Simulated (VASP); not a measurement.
Input of a VASP 6.6.1 run:

INCAR

```
SYSTEM = Mo
ALGO = Fast
EDIFF = 1E-8
ENCUT = 520
GGA = PE
IBRION = 6
ISIF = 3
ISMEAR = 0
LASPH = .True.
LCHARG = .False.
LREAL = .False.
LWAVE = .False.
NELM = 100
NFREE = 2
NSW = 1
POTIM = 0.015
PREC = Accurate
SIGMA = 0.1
```

The input KPOINTS:

```
k-points
0
Gamma
  6 6 6
  0 0 0
```

File POSCAR:

```
Mo                                      
1.0
   -1.5435664676      1.5435664676      1.5435664676
    1.5435664676     -1.5435664676      1.5435664676
    1.5435664676      1.5435664676     -1.5435664676
  Mo            
     1
Direct
     0.0000000000000000    0.0000000000000000    0.0000000000000000
```

Potentials or basis: VASP PAW PBE potentials, release 64 (Mo_sv).

Command:

```console
$ cat potpaw_PBE.64/Mo_sv/POTCAR > POTCAR
$ mpirun -np 1 vasp_std > vasp.out
```

(1) Estimate the Voigt bulk modulus.

(2) Estimate the elastic constants C11, C12, C44.

## Answers

(1) 356 GPa.

(2) 702, 183, 142 GPa.

Pressure term: the cell is under a pressure of 22.0 GPa, the mean of the first three numbers on the first "in kB" line of OUTCAR. By convention, VASP's IBRION = 6 tables give the curvature of the energy in logarithmic strain, while the moduli and stability follow from the slopes of stress against strain. In a stressed cell the two differ by the pressure in the nine constants of the upper-left block (C11, C12, …, C33). So 22.0 GPa was added to those nine, and the others, such as C44, are unchanged. That makes C11 702 GPa in place of 680, and the Voigt bulk modulus 356 GPa in place of 334.

Caveat: the k mesh is coarse (spacing up to 0.48 Å⁻¹), so the values aren't converged; elastic constants of metals need much finer meshes, so these are rough.

Cost: the PBE single point behind this took 46 s on one MPI rank of Intel Xeon 6975P-C (Granite Rapids). The host was shared with other jobs.
